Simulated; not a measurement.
Hf3SiO8 on the sites of the anatase structure (relaxed group Cm), relaxed with r2SCAN. The symmetry is Cm (No. 8, monoclinic); a = 10.837 Å, b = 3.919 Å, c = 7.636 Å, β = 110.7° in the conventional setting, 12.64 Å³ an atom. Around Hf lie 6 O at 2.01–2.46 Å; around Hf lie 6 O at 2.01–2.17 Å; around O lie 3 Hf at 2.02–2.10 Å; around O lie 1 Si at 1.75 Å and 2 Hf at 2.01–2.46 Å; around O lie 3 Hf at 2.01–2.08 Å; around O lie 3 Hf at 2.02–2.11 Å; around Hf lie 6 O at 2.02–2.11 Å; around Si lie 6 O at 1.75–1.99 Å (further sites aren't listed).

```
CELL_PARAMETERS angstrom
5.41776 -1.95932 0.07795
5.41776 1.95932 0.07795
-2.79833 0.00000 7.10521
ATOMIC_POSITIONS crystal
Hf 0.97826 0.97826 0.98682
Hf 0.25760 0.25760 0.36950
O 0.46433 0.46433 0.47587
O 0.22065 0.22065 0.09173
O 0.05242 0.05242 0.26809
O 0.80356 0.80356 0.41259
Hf 0.01125 0.01125 0.50840
Si 0.24082 0.24082 0.87419
O 0.41625 0.41625 0.95605
O 0.21770 0.21770 0.62930
O 0.06345 0.06345 0.79020
O 0.77370 0.77370 0.88728
```

The questions ask for values computed with a plane-wave code on this geometry. The calculation is non-magnetic, and the structure need not be a phase that has been made.

(1) What gap does r2SCAN give, and where are the band edges?

(2) What does PBE give for the gap (8×8×4 mesh)?

(3) What does HSE06 give for the gap (4×4×2 mesh)?

(4) How does the gap change from r2SCAN to PBE0 (4×4×2)?

(5) What do these levels agree on?

Answers

(1) r2SCAN gives an indirect gap of 4.54 eV, from k = (0.240, -1/4, -1/2) to Γ; the least direct gap is 4.71 eV at L₂.

(2) PBE gives an indirect gap of 4.01 eV, from D₂–A (0.10 of the way from D₂) to Γ; the least direct gap is 4.23 eV at L₂. The gap differs by -0.53 eV from r2SCAN's.

(3) With HSE06 the valence top lies at k = (0.240, -1/4, -1/2) and the conduction bottom at Γ, 5.68 eV higher; the smallest vertical gap, at L₂, is 5.89 eV. The gap differs by +1.14 eV from r2SCAN's.

(4) With PBE0 the valence top lies at k = (0.240, -1/4, -1/2) and the conduction bottom at Γ, 6.45 eV higher; the smallest vertical gap, at L₂, is 6.66 eV. The gap differs by +1.91 eV from r2SCAN's.

(5) r2SCAN covers 31 % of the step from PBE to HSE06. All these functionals give a gap of the same kind, indirect.

Where an edge lies off the special points, it is a point of the mesh or the k point where a search put PBE's edge or least direct gap, reused for the other functionals, whose own edges may lie a little apart.

Coordinates of k points refer to the reciprocal vectors of the primitive cell of the runs.

The meshes of the hybrids are coarse, so their gaps aren't converged to the digits shown.

Time and hardware: 7 timed runs behind this (inputs of 12 atoms) took 13 s to 1.9 min of wall time each (median 46 s), on one NVIDIA H100 GPU, with 2 threads of AMD EPYC 7R13 (Zen 3). Among them: PBE band structure, 13 s; r2SCAN single point, 24 s; r2SCAN relaxation, 46 s; HSE06 single point, 80 s; PBE0 single point, 88 s; PBE relaxation, 1.9 min. The times give a sense of scale, and aren't a controlled comparison. The hosts were shared, so the times are rough. The program was a development build.
